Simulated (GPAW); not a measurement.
A run of GPAW 26.7.0:

Contents of run.py:

```python
import numpy as np
from ase.dft.bandgap import bandgap
from ase.io import read, write
from ase.units import GPa
from gpaw import GPAW, PW

atoms = read('YN.xyz')

calc = GPAW(mode=PW(800),
            xc='MGGA_X_R2SCAN+MGGA_C_R2SCAN',
            kpts={'size': (6, 6, 6), 'gamma': True},
            occupations={'name': 'fermi-dirac', 'width': 0.05},
            setups={'Y': ':d,5.0'},
            nbands=18,
            convergence={'density': 1e-05, 'energy': 1e-05},
            maxiter=150,
            txt='gpaw.txt')
atoms.calc = calc
energy = atoms.get_potential_energy()
forces = atoms.get_forces()
stress = atoms.get_stress()
calc.write('gs.gpw')
write('result.traj', atoms)
print(f'Energy: {energy:.6f} eV')
print('Forces (eV/A):')
print(forces.round(4))
print('Stress (GPa):', (stress / GPa).round(3))
print('Fermi level:', round(calc.get_fermi_level(), 4), 'eV')
print(f'Gap: {bandgap(calc)[0]:.4f} eV, direct: {bandgap(calc, direct=True)[0]:.4f} eV')

dense = calc.fixed_density(kpts={'size': (9, 9, 9), 'gamma': True}, update_fermi_level=True,
                           nbands=27, convergence={'bands': 'CBM+6.0', 'eigenstates': 1e-6}, txt='dos.txt')
ef = dense.get_fermi_level()
dos = dense.dos(shift_fermi_level=False)
energies = np.linspace(ef - 14, ef + 6, 401)
spins = [None]
columns = [energies] + [dos.raw_dos(energies, spin=s, width=0.2) for s in spins]
for symbol, l in [('N', 0), ('N', 1), ('Y', 0), ('Y', 1), ('Y', 2)]:
    for s in spins:
        columns.append(sum(dos.raw_pdos(energies, a=a.index, l=l, spin=s, width=0.2)
                           for a in atoms if a.symbol == symbol))
np.savetxt('dos.dat', np.array(columns).T, fmt='%.4f')
print('Fermi level on the dense mesh:', round(ef, 4), 'eV')
```

YN.xyz

```xyz
2
Lattice="3.3548887643 0.0000000000 0.0000000000 -1.6774443822 2.9054188968 0.0000000000 0.0000000000 0.0000000000 3.0527200000" Properties=species:S:1:pos:R:3 pbc="T T T"
Y      1.6774611566      0.9684632809      0.0000000000
N      0.0000167746      1.9369362464      1.5263600000
```

Potentials or basis: GPAW PAW data sets (gpaw-data 1.2.1), pw.

Launch:

```console
$ OMP_NUM_THREADS=1 python run.py
```

Hardware: 1 thread of Arm Neoverse V2, with other jobs on the host.

Q: Estimate the wall time of this run.

A: Run time: 2.1 min on 1 thread of Arm Neoverse V2 (shared host), peak memory 0.43 GiB. Counts: scf iterations 15, plane waves 1572, bands 18, k points 52.
